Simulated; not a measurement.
# The valence band of MoTe2 as photoemission sees it, part 2 of 3

What would valence photoemission of MoTe2 look like, and what sets its shape?

DFT, PBEsol, plane-wave PAW, default files, scalar-relativistic (the session's first sound run).

So far. Step 2 (Self-consistent run, DOS and bands): At this level the gap is 0.69 eV on the path.

**3. With spin–orbit coupling**

This step: DFT, PBEsol, plane-wave PAW, default files, with spin-orbit coupling.

Spin–orbit coupling splits and shifts levels of heavy atoms, so the bands are solved again with spinors.

input.yaml

```yaml
crystal:
  lattice:
    - [3.5182, 0.0, 0.0]
    - [-1.7591, 3.0468505756, 0.0]
    - [0.0, 0.0, 13.9736]
  atoms:
    - { symbol: Te, position: [0.6666666667, 0.3333333333, 0.379] }
    - { symbol: Te, position: [0.3333333333, 0.6666666667, 0.879] }
    - { symbol: Te, position: [0.6666666667, 0.3333333333, 0.121] }
    - { symbol: Te, position: [0.3333333333, 0.6666666667, 0.621] }
    - { symbol: Mo, position: [0.6666666667, 0.3333333333, 0.75] }
    - { symbol: Mo, position: [0.3333333333, 0.6666666667, 0.25] }
kpoints:
  mp_grid: { grid: [12, 12, 2] }
  band_path:
    path:
      - [[0.0, 0.0, 0.0], [0.5, 0.0, 0.0], [0.333333, 0.333333, 0.0], [0.0, 0.0, 0.0], [0.0, 0.0, 0.5], [0.5, 0.0, 0.5], [0.333333, 0.333333, 0.5], [0.0, 0.0, 0.5]]
      - [[0.5, 0.0, 0.5], [0.5, 0.0, 0.0]]
      - [[0.333333, 0.333333, 0.5], [0.333333, 0.333333, 0.0]]
    npoints: 10
scf:
  occupations: { method: fermi_dirac, width: 0.02 }
  n_extra_bands: 32
hamiltonian:
  xc: pbesol
  pseudopotentials: { kind: paw_fr }
output:
  forces: true
  stress: true
  dos:
    projected: true
    de: 0.05
    e_range: [-30, 12]
    nscf_kmesh: { grid: [18, 18, 4] }
    method: { smearing: { sigma: 0.08, scheme: gaussian } }
  fatbands: true
magnetization:
  noncollinear: true
  spin_orbit: true
```

Started as:

```console
dft run input.yaml --threads 4 --pin off --max-ram 8192MiB --backend cpu --events-out ev --progress --plain --runs-dir out
```

Numbers of over 12 decimals in the logs are rounded to 6 here.

What it wrote:

```text
[...]
non-collinear run that drives no moment, with spin-orbit: no starting moment large enough to seed its density (crystal.atoms[].spin), no starting occupations that ask for one, no magnetisation constraint and no magnetic field, so the semilocal B_xc is pinned to zero
Crystal: 6 atoms, lattice volume = 149.789 Å³
Basis set: ecut = 420 eV, 2909 PW (Γ), exchange–correlation on 48×48×192 points (8 copies of the dense FFT grid, shifted against one another)
Bands: 124, of which v1, the nominal top of the filled ones, is band 92 counted from 1 (91 counted from 0)
Symmetry: 24 space group operations + 24 with time reversal
[...]
k-points: 38 of 288
Projection manifold: j_resolved (fully-relativistic pseudo-atomic orbitals)
[...]
SCF iter   1: F=—  HF=-37417.289922 eV  |F-HF|=—  |Δ(HF+E_count)|=         —  Δρ=5.69e-2  dr2=6.96e0  dr2_m=0.00e0 (ungated)  ethr=3.10e-3  |M|=0.00e0 ∫|m|=0.00e0 μB  |m|>n=0.0e0 m-floor=0.0e0 τ_xc=0.0e0  β_m=0.30  ⟨swp⟩=6.9  Hψ=11294  notcnv=0  defer=510
[...]
spin=Noncollinear: Resta preconditioning applied to the charge; magnetization (m_x, m_y, m_z) channels mix plain (no charge-response kernel on spin).
SCF iter   2: F=—  HF=-37416.064596 eV  |F-HF|=—  |Δ(HF+E_count)|=    1.23e0  Δρ=2.60e-2  dr2=1.55e0  dr2_m=0.00e0 (ungated)  ethr=3.10e-3  |M|=0.00e0 ∫|m|=0.00e0 μB  |m|>n=0.0e0 m-floor=0.0e0 τ_xc=0.0e0  β_m=0.37  ⟨swp⟩=2.0  Hψ=3141  notcnv=0  defer=942
[...]
SCF iter   9: F=-37415.600936 eV  HF=-37415.600936 eV  |F-HF|=3.28e-9  |Δ(HF+E_count)|=   8.36e-8  Δρ=2.11e-6  dr2=8.11e-9  dr2_m=0.00e0 (ungated)  ethr=1.09e-10  |M|=0.00e0 ∫|m|=0.00e0 μB  |m|>n=0.0e0 m-floor=0.0e0 τ_xc=0.0e0  ⟨swp⟩=13.2  Hψ=12918  notcnv=0
SCF 1 converged in 9 iterations: F = -37415.600936 eV  dr2 = 8.11e-9
[...]
NSCF: frozen V_eff on 93 k-points
[...]
SCF converged after 9 iterations
Magnetization: |M| = 0.0000 μB,  M = (+0.0000, +0.0000, +0.0000) μB
Absolute magnetization: 0.0000 μB (∫|m|)
  site 0: m = (+0.0000, +0.0000, +0.0000) μB, |m| = 0.0000 μB  (R = 1.12 Å)
  site 1: m = (+0.0000, +0.0000, +0.0000) μB, |m| = 0.0000 μB  (R = 1.12 Å)
  site 2: m = (+0.0000, +0.0000, +0.0000) μB, |m| = 0.0000 μB  (R = 1.12 Å)
  site 3: m = (+0.0000, +0.0000, +0.0000) μB, |m| = 0.0000 μB  (R = 1.12 Å)
  site 4: m = (+0.0000, +0.0000, +0.0000) μB, |m| = 0.0000 μB  (R = 1.12 Å)
  site 5: m = (+0.0000, +0.0000, +0.0000) μB, |m| = 0.0000 μB  (R = 1.12 Å)
Free energy (F): -37415.600936 eV
[...]
Internal energy: -37415.600936 eV  (E = F + TS)
E sigma→0 (E₀):  -37415.600936 eV
Fermi energy:    12.693276 eV
[...]
--- Forces (eV/Å), atoms counted from 1 ---
  atom   1  Te    -0.00000000    -0.00000000    -0.07875631
  atom   2  Te     0.00000000     0.00000000    -0.07875631
  atom   3  Te    -0.00000000    -0.00000000     0.07875631
  atom   4  Te    -0.00000000     0.00000000     0.07875631
  atom   5  Mo     0.00000000    -0.00000000     0.00000000
  atom   6  Mo    -0.00000000     0.00000000     0.00000000
  max |Σ_I F_I| component: 2.78e-17 eV/Å
--- Stress (GPa, compression-positive) ---
       -1.226397       0.000000       0.000000
       -0.000000      -1.226397       0.000000
        0.000000       0.000000      -0.620306
  P = ⅓ Tr σ = -1.0244 GPa (-10.244 kbar)
--- Band table (eV; the first three rows and the last of 38) ---
  k-point 0: bands = [... 88 lower, 11.9798, 11.9798, 12.3559, 12.3559, 14.8936, 14.8936, 15.0229, 15.0229, ... 28 higher]
  k-point 1: bands = [... 88 lower, 12.2609, 12.2609, 12.2609, 12.2609, 14.9330, 14.9330, 14.9330, 14.9330, ... 28 higher]
  k-point 2: bands = [... 88 lower, 12.1726, 12.1726, 12.2581, 12.2581, 14.7215, 14.7215, 14.8088, 14.8088, ... 28 higher]
  k-point 37: bands = [... 88 lower, 12.0107, 12.0107, 12.2184, 12.2184, 13.2824, 13.2824, 13.3200, 13.3200, ... 28 higher]
```

Wall time 8 min (4 threads of Arm Neoverse V2, shared host); peak memory 2.5 GiB; 32 min of CPU time.

Numbers from this step:

```yaml
free_energy: -37415.6009 eV
fermi_energy: 12.69 eV
pressure: -1.024 GPa
gap_on_the_k_mesh: 0.7204 eV
share_of_occupied_states_in_no_projected_shell: 0.0111 of the occupied states in the window
gap_on_the_path: 0.6701 eV
least_direct_gap_on_the_path: 0.9726 eV
```

Electronic bands along the path, in eV, zero at the valence-band maximum; v1 is the highest filled band, c1 the lowest empty one:

```tsv
point	v4	v3	v2	v1	c1	c2	c3	c4
Γ	-0.38	-0.38	0.00	0.00	2.54	2.54	2.67	2.67
halfway	-0.91	-0.91	-0.78	-0.78	1.15	1.15	1.69	1.69
M	-0.59	-0.59	-0.33	-0.33	1.23	1.23	1.29	1.29
halfway	-0.57	-0.57	-0.26	-0.26	1.16	1.16	1.29	1.29
K	-0.38	-0.38	-0.05	-0.05	0.92	0.92	0.94	0.94
halfway	-0.80	-0.80	-0.60	-0.60	0.79	0.79	1.52	1.52
Γ	-0.38	-0.38	0.00	0.00	2.54	2.54	2.67	2.67
halfway	-0.24	-0.24	-0.02	-0.02	2.55	2.55	2.63	2.63
A	-0.10	-0.10	-0.10	-0.10	2.58	2.58	2.58	2.58
halfway	-0.87	-0.87	-0.87	-0.87	1.42	1.42	1.42	1.42
L	-0.46	-0.46	-0.46	-0.46	1.26	1.26	1.26	1.26
halfway	-0.51	-0.51	-0.32	-0.32	1.24	1.24	1.24	1.24
H	-0.34	-0.34	-0.14	-0.14	0.93	0.93	0.96	0.96
halfway	-0.76	-0.76	-0.65	-0.65	1.05	1.05	1.10	1.10
A	-0.10	-0.10	-0.10	-0.10	2.58	2.58	2.58	2.58
jump to L	-0.46	-0.46	-0.46	-0.46	1.26	1.26	1.26	1.26
halfway	-0.55	-0.55	-0.37	-0.37	1.24	1.24	1.28	1.28
M	-0.59	-0.59	-0.33	-0.33	1.23	1.23	1.29	1.29
jump to H	-0.34	-0.34	-0.14	-0.14	0.93	0.93	0.96	0.96
halfway	-0.36	-0.36	-0.09	-0.09	0.92	0.92	0.96	0.96
K	-0.38	-0.38	-0.05	-0.05	0.92	0.92	0.94	0.94
```

Of the projections kept (Te s, Te p, Mo s, Mo d, not projected), the largest for each band there; the rest of the weight can lie on other orbitals:

```tsv
point	v4	v3	v2	v1	c1	c2	c3	c4
Γ	Te p 0.93	Te p 0.93	Mo d 0.66	Mo d 0.66	Te p 0.73	Te p 0.73	Te p 0.74	Te p 0.74
M	Te p 0.86	Te p 0.86	Te p 0.82	Te p 0.82	Mo d 0.91	Mo d 0.91	Mo d 0.86	Mo d 0.86
K	Mo d 0.84	Mo d 0.84	Mo d 0.82	Mo d 0.82	Mo d 0.82	Mo d 0.82	Mo d 0.77	Mo d 0.77
Γ	Te p 0.93	Te p 0.93	Mo d 0.66	Mo d 0.66	Te p 0.73	Te p 0.73	Te p 0.74	Te p 0.74
A	Mo d 0.53	Mo d 0.53	Mo d 0.53	Mo d 0.53	Te p 0.73	Te p 0.73	Te p 0.73	Te p 0.73
L	Te p 0.84	Te p 0.84	Te p 0.84	Te p 0.84	Mo d 0.89	Mo d 0.89	Mo d 0.89	Mo d 0.89
```

The two runs compared:

```tsv
quantity	this run	base run	difference
gap on the path (eV)	0.6701	0.6851	-0.0150
least direct gap on the path (eV)	0.9726	1.038	-0.0654
gap on the k-mesh (eV)	0.72042	0.73700	-0.0166
```

One result that differs is the least direct gap on the path, 0.973 eV against 1.04 eV.

**4. With a Hubbard U**

This step: DFT, PBEsol+U, plane-wave PAW, default files, scalar-relativistic.

Semilocal functionals spread d and f electrons too much; a Hubbard U localises them.

input.yaml, as its differences from that of step 3:

```diff
@@ -22,6 +22,7 @@
   occupations: { method: fermi_dirac, width: 0.02 }
-  n_extra_bands: 32
+  n_extra_bands: 16
 hamiltonian:
   xc: pbesol
-  pseudopotentials: { kind: paw_fr }
+  pseudopotentials: { kind: paw }
+  hubbard: [{ species: Mo, l: d, u_eff: 4.4 }]
 output:
@@ -34,6 +35,2 @@
     nscf_kmesh: { grid: [18, 18, 4] }
-    method: { smearing: { sigma: 0.08, scheme: gaussian } }
   fatbands: true
-magnetization:
-  noncollinear: true
-  spin_orbit: true
```

What it wrote:

```text
Te: projections on atomic orbitals take those of the free atom [Kr] 4d10 5s2 5p4, of charge +0.00 (hamiltonian.pseudopotentials.projection_atoms); the dataset's partial waves leave at most 7.8e-6 of an orbital's norm unspanned inside its sphere
Mo: projections on atomic orbitals take those of the free atom [Ar 3d10] 4s2 4p6 4d5 5s1, of charge +0.00 (hamiltonian.pseudopotentials.projection_atoms); the dataset's partial waves leave at most 6.0e-6 of an orbital's norm unspanned inside its sphere
[...]
Crystal: 6 atoms, lattice volume = 149.789 Å³
Basis set: ecut = 420 eV, 2909 PW (Γ), exchange–correlation on 48×48×192 points (8 copies of the dense FFT grid, shifted against one another)
Bands: 62, of which v1, the nominal top of the filled ones, is band 46 counted from 1 (45 counted from 0)
Symmetry: 24 space group operations
[...]
k-points: 38 of 288
[...]
SCF iter   1: F=—  HF=-37393.399509 eV  |F-HF|=—  |Δ(HF+E_count)|=         —  Δρ=5.67e-2  dr2=6.87e0  ethr=3.10e-3  ⟨swp⟩=6.7  Hψ=9571  notcnv=0  defer=50
[...]
SCF iter   9: F=-37391.842234 eV  HF=-37391.842234 eV  |F-HF|=1.42e-8  |Δ(HF+E_count)|=   2.01e-7  Δρ=3.24e-6  dr2=3.40e-8  ethr=1.09e-10  ⟨swp⟩=12.9  Hψ=11792  notcnv=0
SCF 1 converged in 9 iterations: F = -37391.842234 eV  dr2 = 3.40e-8
[...]
SCF converged after 9 iterations
Free energy (F): -37391.842234 eV
[...]
Internal energy: -37391.842234 eV  (E = F + TS)
E sigma→0 (E₀):  -37391.842234 eV
Fermi energy:    12.582490 eV
[...]
--- Forces (eV/Å), atoms counted from 1 ---
  atom   1  Te     0.00000000    -0.00000000    -0.16959035
  atom   2  Te    -0.00000000     0.00000000    -0.16959035
  atom   3  Te     0.00000000    -0.00000000     0.16959035
  atom   4  Te    -0.00000000     0.00000000     0.16959035
  atom   5  Mo     0.00000000    -0.00000000     0.00000000
  atom   6  Mo    -0.00000000     0.00000000     0.00000000
  max |Σ_I F_I| component: 2.78e-17 eV/Å
--- Stress (GPa, compression-positive) ---
       -1.759799      -0.000000       0.000000
        0.000000      -1.759799       0.000000
        0.000000       0.000000      -1.400988
  P = ⅓ Tr σ = -1.6402 GPa (-16.402 kbar)
--- Band table (eV; the first three rows and the last of 38) ---
  k-point 0: bands = [... 42 lower, 11.3024, 11.3024, 12.0015, 12.1571, 15.2143, 15.2143, 15.3463, 15.3463, ... 12 higher]
  k-point 1: bands = [... 42 lower, 11.2845, 11.2845, 12.1161, 12.1161, 15.2495, 15.2495, 15.2495, 15.2495, ... 12 higher]
  k-point 2: bands = [... 42 lower, 11.1746, 11.2802, 12.0572, 12.1939, 14.8510, 14.9562, 14.9657, 15.0964, ... 12 higher]
  k-point 37: bands = [... 42 lower, 10.3200, 10.3200, 11.9964, 11.9964, 13.1046, 13.1046, 13.9268, 13.9268, ... 12 higher]
Occupation matrices written to <dir>
```

It took 29 s on 4 threads; peak memory 1.2 GiB.

Numbers from this step:

- free energy: -37391.8422 eV
- Fermi energy: 12.58 eV
- pressure: -1.640 GPa
- gap on the k-mesh: 0.7395 eV
- share of occupied states in no projected shell: 0.0107 of the occupied states in the window
- gap on the path: 0.668 eV
- least direct gap on the path: 0.9475 eV
- valence top on path: 0.0251 eV

The electronic bands at the labelled points (eV, zero at the valence-band maximum; v1 is the highest filled band, c1 the lowest empty one):

```tsv
point	v4	v3	v2	v1	c1	c2	c3	c4
Γ	-0.91	-0.91	-0.21	-0.06	3.00	3.00	3.13	3.13
halfway	-1.19	-1.12	-0.96	-0.73	1.19	1.79	1.93	2.02
M	-1.01	-1.00	-0.51	-0.22	1.28	1.34	1.39	1.76
halfway	-1.84	-1.53	-0.52	-0.26	1.14	1.25	1.79	1.88
K	-1.73	-1.73	-0.32	-0.07	0.88	0.88	1.23	2.28
halfway	-1.00	-0.86	-0.72	-0.68	0.82	1.61	1.62	1.67
Γ	-0.91	-0.91	-0.21	-0.06	3.00	3.00	3.13	3.13
halfway	-0.92	-0.92	-0.17	-0.07	3.01	3.01	3.08	3.08
A	-0.93	-0.93	-0.10	-0.10	3.03	3.03	3.03	3.03
halfway	-1.15	-1.15	-0.91	-0.91	1.48	1.48	2.06	2.06
L	-0.99	-0.99	-0.37	-0.37	1.30	1.30	1.60	1.60
halfway	-1.79	-1.79	-0.39	-0.39	1.21	1.21	1.83	1.83
H	-1.90	-1.90	-0.22	-0.22	0.89	0.89	1.71	1.71
halfway	-1.00	-1.00	-0.72	-0.72	1.15	1.15	1.74	1.74
A	-0.93	-0.93	-0.10	-0.10	3.03	3.03	3.03	3.03
jump to L	-0.99	-0.99	-0.37	-0.37	1.30	1.30	1.60	1.60
halfway	-1.00	-0.99	-0.47	-0.26	1.28	1.33	1.46	1.72
M	-1.01	-1.00	-0.51	-0.22	1.28	1.34	1.39	1.76
jump to H	-1.90	-1.90	-0.22	-0.22	0.89	0.89	1.71	1.71
halfway	-1.80	-1.80	-0.30	-0.12	0.88	0.88	1.37	2.09
K	-1.73	-1.73	-0.32	-0.07	0.88	0.88	1.23	2.28
```

Of the projections kept (Te s, Te p, Mo s, Mo d, not projected), the largest for each band there; the rest of the weight can lie on other orbitals:

```tsv
point	v4	v3	v2	v1	c1	c2	c3	c4
Γ	Mo d 0.78	Mo d 0.78	Te p 0.97	Mo d 0.63	Te p 0.76	Te p 0.76	Te p 0.77	Te p 0.77
M	Te p 0.47	Mo d 0.62	Te p 0.88	Te p 0.83	Mo d 0.90	Mo d 0.85	Mo d 0.78	Mo d 0.76
K	Te p 0.60	Te p 0.60	Mo d 0.83	Mo d 0.82	Mo d 0.80	Mo d 0.80	Mo d 0.54	Mo d 0.54
Γ	Mo d 0.78	Mo d 0.78	Te p 0.97	Mo d 0.63	Te p 0.76	Te p 0.76	Te p 0.77	Te p 0.77
A	Mo d 0.77	Mo d 0.77	Te p 0.46	Te p 0.46	Te p 0.77	Te p 0.77	Te p 0.77	Te p 0.77
L	Mo d 0.53	Mo d 0.53	Te p 0.86	Te p 0.86	Mo d 0.88	Mo d 0.88	Mo d 0.77	Mo d 0.77
```

Maxima picked by a test of local sharpness, so broad peaks and shoulders can be missing; peaks within 0.45 eV of a curve's cut are left out. Valence peaks, by row:

```tsv
photon energy (eV)	binding energy (eV)	height (% of the maximum within 13 eV)	main shell	its share (%)
21.2	10.64	8.168	Mo 4d	79.45
21.2	4.689	59.37	Te 5p	62.8
21.2	3.289	60.96	Te 5p	54.23
21.2	2.439	69.96	Mo 4d	59.35
21.2	1.639	100	Mo 4d	58.11
21.2	1.439	95.44	Mo 4d	59.94
21.2	1.089	95.25	Mo 4d	65.09
21.2	0.5388	90.59	Mo 4d	66.43
100	10.74	100	Te 5s	97.5
100	4.689	25.47	Te 5p	69.45
100	3.289	29.11	Te 5p	53.87
100	2.639	23.51	Te 5p	61.21
100	1.689	32.93	Te 5p	60.33
100	0.5388	23.15	Te 5p	62.07
150	10.69	94.13	Te 5s	90.03
150	4.689	53.74	Mo 4d	47.37
150	3.289	62.14	Mo 4d	51.71
150	2.439	69.74	Mo 4d	68.86
150	1.639	100	Mo 4d	67.2
150	1.439	95.06	Mo 4d	69.6
150	1.089	95.7	Mo 4d	74.93
150	0.5388	92.01	Mo 4d	75.65
1487	10.74	65.59	Te 5s	88.68
1487	4.689	65.02	Te 5p	68.51
1487	3.289	67.56	Te 5p	58.46
1487	2.439	69.2	Te 5p	48.97
1487	1.689	100	Te 5p	50.04
1487	1.439	93.85	Te 5p	48.5
1487	1.139	90.87	Mo 4d	51.91
1487	0.5388	85.58	Mo 4d	54.96
9252	10.74	100	Te 5s	97.4
9252	4.689	40.88	Te 5p	84.88
9252	3.289	42.29	Te 5p	72.75
9252	2.639	35.54	Te 5p	79.42
9252	1.689	49.68	Te 5p	78.45
9252	0.5388	34.97	Te 5p	80.63
```

Spectra as before, but with a recipe of its own (widths, and in some runs the light), which changes peak heights and what is resolved: Gaussian 0.1 eV, Lorentzian 0.05 eV plus 0.05 times the binding energy, linear light, analyser at 10°, Fermi edge at 300 K; some photon energies differ too.

The two runs compared:

```tsv
quantity	this run	base run	difference
gap on the path (eV)	0.668	0.6851	-0.0171
least direct gap on the path (eV)	0.9475	1.038	-0.0905
gap on the k-mesh (eV)	0.73952	0.73700	0.00253
```

The two runs differ clearly in the least direct gap on the path: 0.948 eV against 1.04 eV.

**5. With RPBE**

This step: DFT, RPBE, plane-wave PAW, default files, scalar-relativistic.

The run is repeated with RPBE on the same cell, to see how much the levels hang on the functional.

input.yaml, as its differences from that of step 4:

```diff
@@ -24,5 +24,4 @@
 hamiltonian:
-  xc: pbesol
+  xc: rpbe
   pseudopotentials: { kind: paw }
-  hubbard: [{ species: Mo, l: d, u_eff: 4.4 }]
 output:
```

What it wrote:

```text
[...]
Crystal: 6 atoms, lattice volume = 149.789 Å³
Basis set: ecut = 420 eV, 2909 PW (Γ), exchange–correlation on 48×48×192 points (8 copies of the dense FFT grid, shifted against one another)
Bands: 62, of which v1, the nominal top of the filled ones, is band 46 counted from 1 (45 counted from 0)
Symmetry: 24 space group operations
[...]
k-points: 38 of 288
[...]
SCF iter   1: F=—  HF=-37882.686243 eV  |F-HF|=—  |Δ(HF+E_count)|=         —  Δρ=4.51e-3  dr2=1.16e-2  ethr=1.77e-3  ⟨swp⟩=6.9  Hψ=9646  notcnv=0  defer=59
[...]
SCF iter   7: F=-37882.701359 eV  HF=-37882.701359 eV  |F-HF|=3.08e-9  |Δ(HF+E_count)|=   3.50e-7  Δρ=3.26e-6  dr2=1.71e-8  ethr=1.09e-10  ⟨swp⟩=11.9  Hψ=11292  notcnv=0
SCF 1 converged in 7 iterations: F = -37882.701359 eV  dr2 = 1.71e-8
[...]
SCF converged after 7 iterations
Free energy (F): -37882.701359 eV
[...]
Internal energy: -37882.701359 eV  (E = F + TS)
E sigma→0 (E₀):  -37882.701359 eV
Fermi energy:    12.941512 eV
[...]
--- Forces (eV/Å), atoms counted from 1 ---
  atom   1  Te    -0.00000000    -0.00000000     0.25850983
  atom   2  Te     0.00000000     0.00000000     0.25850983
  atom   3  Te     0.00000000    -0.00000000    -0.25850983
  atom   4  Te     0.00000000     0.00000000    -0.25850983
  atom   5  Mo     0.00000000    -0.00000000     0.00000000
  atom   6  Mo     0.00000000     0.00000000     0.00000000
  max |Σ_I F_I| component: 1.11e-16 eV/Å
--- Stress (GPa, compression-positive) ---
        4.596527      -0.000000       0.000000
        0.000000       4.596527       0.000000
        0.000000       0.000000       5.466529
  P = ⅓ Tr σ = 4.8865 GPa (48.865 kbar)
--- Band table (eV; the first three rows and the last of 38) ---
  k-point 0: bands = [... 42 lower, 11.5615, 11.5615, 12.2424, 12.5721, 15.4800, 15.4800, 15.6132, 15.6132, ... 12 higher]
  k-point 1: bands = [... 42 lower, 11.5439, 11.5439, 12.4894, 12.4894, 15.5180, 15.5180, 15.5180, 15.5180, ... 12 higher]
  k-point 2: bands = [... 42 lower, 11.5387, 11.5601, 12.4317, 12.4716, 15.1253, 15.2318, 15.2713, 15.4013, ... 12 higher]
  k-point 37: bands = [... 42 lower, 10.5747, 10.5747, 12.3749, 12.3749, 13.5646, 13.5646, 14.2175, 14.2175, ... 12 higher]
```

Wall time 26 s (4 threads); peak memory 0.8 GiB; 1.7 min of CPU time.

Numbers from this step:

| Item | Value |
| --- | --- |
| free energy | -37882.7014 eV |
| Fermi energy | 12.94 eV |
| pressure | 4.887 GPa |
| gap on the k-mesh | 0.7845 eV |
| share of occupied states in no projected shell | 0.0109 of the occupied states in the window |
| gap on the path | 0.7347 eV |
| least direct gap on the path | 1.044 eV |
| valence top on path | 0 eV |

The electronic bands at the labelled points (eV, zero at the valence-band maximum; v1 is the highest filled band, c1 the lowest empty one):

```tsv
point	v4	v3	v2	v1	c1	c2	c3	c4
Γ	-1.01	-1.01	-0.33	0.00	2.91	2.91	3.04	3.04
halfway	-1.14	-1.08	-0.90	-0.84	1.21	1.79	1.88	1.96
M	-1.01	-0.95	-0.60	-0.31	1.27	1.33	1.48	1.80
halfway	-1.94	-1.64	-0.50	-0.26	1.20	1.33	1.77	1.82
K	-1.84	-1.84	-0.29	-0.06	0.99	0.99	1.19	2.18
halfway	-1.10	-0.83	-0.82	-0.67	0.85	1.58	1.61	1.61
Γ	-1.01	-1.01	-0.33	0.00	2.91	2.91	3.04	3.04
halfway	-1.02	-1.02	-0.21	-0.02	2.92	2.92	3.00	3.00
A	-1.03	-1.03	-0.08	-0.08	2.95	2.95	2.95	2.95
halfway	-1.18	-1.18	-0.88	-0.88	1.48	1.48	2.01	2.01
L	-0.96	-0.96	-0.46	-0.46	1.30	1.30	1.66	1.66
halfway	-1.89	-1.89	-0.37	-0.37	1.28	1.28	1.82	1.82
H	-2.00	-2.00	-0.20	-0.20	0.99	0.99	1.65	1.65
halfway	-1.07	-1.07	-0.72	-0.72	1.14	1.14	1.73	1.73
A	-1.03	-1.03	-0.08	-0.08	2.95	2.95	2.95	2.95
jump to L	-0.96	-0.96	-0.46	-0.46	1.30	1.30	1.66	1.66
halfway	-0.99	-0.95	-0.56	-0.36	1.28	1.32	1.53	1.76
M	-1.01	-0.95	-0.60	-0.31	1.27	1.33	1.48	1.80
jump to H	-2.00	-2.00	-0.20	-0.20	0.99	0.99	1.65	1.65
halfway	-1.91	-1.91	-0.27	-0.11	0.99	0.99	1.32	2.00
K	-1.84	-1.84	-0.29	-0.06	0.99	0.99	1.19	2.18
```

Of the projections kept (Te s, Te p, Mo s, Mo d, not projected), the largest for each band there; the rest of the weight can lie on other orbitals:

```tsv
point	v4	v3	v2	v1	c1	c2	c3	c4
Γ	Mo d 0.78	Mo d 0.78	Te p 0.97	Mo d 0.65	Te p 0.77	Te p 0.77	Te p 0.78	Te p 0.78
M	Mo d 0.47	Mo d 0.64	Te p 0.89	Te p 0.84	Mo d 0.91	Mo d 0.86	Mo d 0.79	Mo d 0.77
K	Te p 0.60	Te p 0.60	Mo d 0.84	Mo d 0.83	Mo d 0.81	Mo d 0.81	Mo d 0.54	Mo d 0.53
Γ	Mo d 0.78	Mo d 0.78	Te p 0.97	Mo d 0.65	Te p 0.77	Te p 0.77	Te p 0.78	Te p 0.78
A	Mo d 0.77	Mo d 0.77	Mo d 0.51	Mo d 0.51	Te p 0.77	Te p 0.77	Te p 0.77	Te p 0.77
L	Mo d 0.56	Mo d 0.56	Te p 0.86	Te p 0.86	Mo d 0.89	Mo d 0.89	Mo d 0.78	Mo d 0.78
```

The two runs compared:

```tsv
quantity	this run	base run	difference
gap on the path (eV)	0.7347	0.6851	0.0496
least direct gap on the path (eV)	1.0436	1.038	0.00560
gap on the k-mesh (eV)	0.78446	0.73700	0.0475
```

The two runs differ clearly in the gap on the path: 0.735 eV against 0.685 eV.

At this level the gap is 0.73 eV on the path.

[end of part 2 of 3]

[Logs are printed without paths, hosts, clocks, repeated set-up lines and the standing remarks that a program may print on its own settings, such as how far it seeks lower states.]

[Hosts, paths, dates, database ids (printed as entryN), source tags and the programs' standing remarks are cut or masked in the printed files.]

[Maps of the electrostatic potential energy from the program leave out the sawtooth potential of an applied field or a dipole correction, so their vacuum need not be flat; work functions include it.]

[Peak lists hold at most the 14 tallest peaks of each spectrum; further lines can be left out.]
